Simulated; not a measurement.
# Relaxing an invented Hf₄Si structure

Theory: DFT PBE, scalar-relativistic, plane waves, PAW. Cutoff 420 eV, Gaussian smearing, Γ-centred meshes. Cell and atoms relax first on a coarse mesh, the cell is then made exact in the group found at 0.06 to 0.08 Å, and last on a converged mesh; the steps can't lower the symmetry of their start. No spin polarisation.

The guess for Hf₄Si was proposed by analogy with related compounds (P4/nbm, No. 125). Its size is a guess.

```
CELL_PARAMETERS angstrom
6.10000 0.00000 0.00000
0.00000 6.10000 0.00000
0.00000 0.00000 5.40000
ATOMIC_POSITIONS crystal
Hf 0.67500 0.17500 0.74500
Hf 0.82500 0.67500 0.74500
Hf 0.32500 0.17500 0.25500
Hf 0.67500 0.82500 0.25500
Hf 0.17500 0.32500 0.74500
Hf 0.82500 0.32500 0.25500
Hf 0.17500 0.67500 0.25500
Hf 0.32500 0.82500 0.74500
Si 0.50000 0.50000 0.00000
Si 0.00000 0.00000 0.00000
```

The zero of energy is the elements' standard structures at the same level; no fitted shifts are applied.

Question: Which structure results?

Answer: The symmetry stays P4/nbm (No. 125). The volume per atom grows by 7.4 %, from 20.1 to 21.6 Å³. The shortest distance goes from 2.64 Å (Hf–Si) to 2.73 Å (Hf–Si). Conventional cell: a = 6.251 Å, c = 5.522 Å. Hf has 2 Si at 2.73 Å, 1 Hf at 2.86 Å and 10 Hf at 3.15–3.45 Å; Si is surrounded by 8 Hf at 2.73 Å.

Space group P4/nbm:1 (No. 125). a = 6.251 Å, b = 6.251 Å, c = 5.522 Å, α = 90.00°, β = 90.00°, γ = 90.00°
```
atom  site  symmetry       x       y       z
  Hf    8m       ..m  0.6620  0.1620  0.7476
  Si    2a       422  0.5000  0.5000  0.0000
```

Question: How does it come out in energy, and is it a metal?

Answer: The energy over the elements is −0.22 eV/atom and the gap on the 6×6×6 mesh of the 10-atom cell is 0 eV (a metal).

Whether it is stable depends on the other phases of the system, which aren't compared here.

The last run used Gaussian smearing of 0.10 eV. Spin–orbit coupling, which can matter for Hf, is left out. A later test with randomly moved atoms came back to the same energy, though modes that don't fit the test's cell weren't probed.

Of two of the runs behind this (PBE cell relaxation; inputs of 10 atoms), the shorter needed 13 s of wall time and the longer 1.7 min, on one thread of AMD EPYC 9R45 (Zen 5). Launch command: `dft run input.yaml --threads 1 --pin off --max-ram 2560MiB --backend cpu --events-out ev --progress --plain --runs-dir out`. The hosts were shared, and the program was a development build.
